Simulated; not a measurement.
Trial structure of SbO4, not yet relaxed:

```cif
data_structure
_symmetry_space_group_name_H-M 'P 1'
_symmetry_Int_Tables_number 1
_cell_length_a 4.8045
_cell_length_b 4.8045
_cell_length_c 4.8045
_cell_angle_alpha 109.471
_cell_angle_beta 109.471
_cell_angle_gamma 109.471
_cell_volume 85.37
loop_
_atom_site_label
_atom_site_type_symbol
_atom_site_fract_x
_atom_site_fract_y
_atom_site_fract_z
_atom_site_occupancy
Sb1 Sb 0.00000 0.00000 0.00000 1
O1 O 0.34400 0.34400 0.34400 1
O2 O 0.65600 0.00000 0.00000 1
O3 O 0.00000 0.00000 0.65600 1
O4 O 0.00000 0.65600 0.00000 1
```

All numbers below come from an electronic-structure code, DFT PBE, scalar-relativistic, plane waves, PAW. Cutoff 420 eV; k points 4×4×4 on the computed 5-atom cell (Γ-centred); Gaussian smearing, width 0.10 eV; no spin polarisation.

Formation energies are uncorrected and refer to the elements' standard structures at the same level (O₂ as a molecule).

Question: What does a single point on this coarse mesh give?

Answer: The pressure is 52.1 GPa (it wants to expand), the largest force is 13.54 eV/Å, and the energy is +1.60 eV/atom against the elements. The shortest distance is 1.65 Å.

Question: Is it a good guess?

Answer: A poor one: relaxing gains about 1.4 eV/atom (the start's value is from the coarse mesh, so the gain is rough) in 16 ionic steps and ends at +0.19 eV/atom on the finer mesh. The symmetry stays I-43m (No. 217). The volume per atom shrinks by 29.7 %, from 17.1 to 12.0 Å³. The shortest distance goes from 1.65 Å (Sb–O) to 1.97 Å (Sb–O). Conventional cell: a = 4.932 Å. Sb is surrounded by 4 O at 1.97 Å and 4 O at 2.30 Å; O is surrounded by 1 Sb at 1.97 Å, 1 Sb at 2.30 Å and 6 O at 2.48 Å.

The last run used a 12×12×12 mesh for its 5-atom cell and Gaussian smearing of 0.10 eV. These runs have no spin–orbit coupling, which can matter for Sb. An odd number of electrons in the primitive cell allows no gap without spin; a larger cell or a magnetic state could open one. The cell is a metal run without spin; a magnetic state may lie lower. The relaxation can't lower the symmetry of the start, and the grade says only how near the guess is to its own end. Symmetry constrained the relaxation, so the result can be a saddle point. Another cell of SbO4 relaxed alike, in P6/mmm, lies 134 meV/atom lower, so this cell isn't the stable form at this level.

Wall-clock times with 5 atoms in the input, where recorded: PBE single point, 1.4 s; PBE cell relaxation (4 runs), 3.3 to 58 s each. They ran on one thread of Intel Xeon Platinum 8488C (Sapphire Rapids). Launch command: `dft run input.yaml --threads 1 --pin off --max-ram 2560MiB --backend cpu --events-out ev --progress --plain --runs-dir out`. The times give a sense of scale, and aren't a controlled comparison. The hosts were shared, so the times are rough. The program was a development build.
